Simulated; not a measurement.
The system is CrN.

```
CELL_PARAMETERS angstrom
0.00000 2.37642 2.37642
2.37642 0.00000 2.37642
2.37642 2.37642 0.00000
ATOMIC_POSITIONS crystal
Cr 0.00000 0.00000 0.00000
N 0.25000 0.25000 0.25000
```

The cell comes from a database or a generator and needn't be the stable form of this composition.

* Program: an electronic-structure code
* Task: relaxation of cell and atoms
* Functional: LDA
* Potentials or basis: built-in PAW
* Cutoff: 420 eV (not typed: the program's choice for these potentials)
* k mesh: 10 × 10 × 10
* Occupations: fermi-dirac, width 0.05 eV
* Spin: collinear spin, ferromagnetic start
* Starting moments: [3.0, 0.0] μB
* Hubbard terms: Cr d U = 3 eV

At the start: volume 13.42 Å³/atom.

Question: Where does the relaxation end?

Answer: It ends after 10 steps and the volume is 10.35 Å³/atom (-22.9 %); space group F-43m (No. 216, to 0.05 Å); moment 2.29 μB per cell.

The path:
| step | energy change (eV) | largest force (eV/Å) | volume (Å³) |
| --- | --- | --- | --- |
| 1 | 0.0000 | 0.0000 | 26.84 |
| 2 | -0.3824 | 0.0000 | 23.64 |
| 3 | -0.4909 | 0.0000 | 21.76 |
| 4 | -0.5223 | 0.0000 | 20.97 |
| 5 | -0.5246 | 0.0000 | 20.73 |
| 6 | -0.5245 | 0.0000 | 20.76 |
| 7 | -0.5166 | 0.0000 | 20.76 |
| 8 | -0.5170 | 0.0000 | 20.70 |
| 9 | -0.5168 | 0.0000 | 20.70 |
| 10 | -0.5168 | 0.0000 | 20.70 |

Final structure:
```cif
data_structure
_symmetry_space_group_name_H-M 'P 1'
_symmetry_Int_Tables_number 1
_cell_length_a 3.0821
_cell_length_b 3.0821
_cell_length_c 3.0821
_cell_angle_alpha 60.000
_cell_angle_beta 60.000
_cell_angle_gamma 60.000
_cell_volume 20.70
loop_
_atom_site_label
_atom_site_type_symbol
_atom_site_fract_x
_atom_site_fract_y
_atom_site_fract_z
_atom_site_occupancy
Cr1 Cr 0.00000 0.00000 0.00000 1
N1 N 0.25000 0.25000 0.25000 1
```

Caveat: the magnetic or orbital state may not be the lowest; the electronic state changed during the relaxation; the volume moved by over 15 %; the plane-wave basis is chosen anew once the cell has moved, so the energies of steps on either side of that aren't comparable; the pressure holds a Pulay correction of +0.7 GPa for the finite cutoff; a cell with one magnetic atom can't hold antiferromagnetic order, which such compounds often take; the PAW data sets come from PBE, with cores solved anew for the run's functional, which leaves a small shift of forces and pressure.

Run time: the LDA+U cell relaxation behind this (2 atoms in its input) took 41 s on 2 threads of Intel Xeon Platinum 8488C (Sapphire Rapids), with a peak memory of 0.48 GiB. Launch command: `dft run input.yaml --threads 2 --pin off --max-ram 5632MiB --backend cpu --events-out ev --progress --plain --runs-dir out`. The host was shared, and the program was a development build.
